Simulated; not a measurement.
The calculation used DFT PBE, scalar-relativistic, plane waves, PAW. All cells share a 420 eV cutoff and Γ-centred k meshes spaced at most about 0.3 Å⁻¹ (about 0.25 or finer for metals, 2π included). No spin polarisation.

All energies are static (0 K, no zero-point motion).

Task: Which of these relaxed structures of Sr₂Ca is the lowest in energy?
A.

Space group Fm-3m (No. 225). a = 9.102 Å, b = 9.102 Å, c = 9.102 Å, α = 90.00°, β = 90.00°, γ = 90.00°
| atom | site | symmetry | x | y | z |
| --- | --- | --- | --- | --- | --- |
| Sr | 8c | -43m | 0.2500 | 0.2500 | 0.7500 |
| Ca | 4a | m-3m | 0.0000 | 0.0000 | 0.0000 |

B.

Space group P6/mmm (No. 191). a = 6.649 Å, b = 6.649 Å, c = 3.945 Å, α = 90.00°, β = 90.00°, γ = 120.00°
| atom | site | symmetry | x | y | z |
| --- | --- | --- | --- | --- | --- |
| Sr | 2d | -6m2 | 0.3333 | 0.6667 | 0.5000 |
| Ca | 1a | 6/mmm | 0.0000 | 0.0000 | 0.0000 |

Result: B. The other, A, lies 282 meV/atom higher. Forms: B P6/mmm; A fluorite type, Fm-3m. Counting all near atoms (those within 1.25 times the shortest distance at each site; a plus sign parts nearer from farther groups): B has Sr 11, Ca 14; A has Sr 4+6, Ca 8. Both come from invented guesses. Even the lowest of the cells shown lies +0.08 eV/atom against the elements.

Cells relaxed within their symmetry can be saddle points. Some candidate types were left out of the draw beforehand, so a known form may be missing.
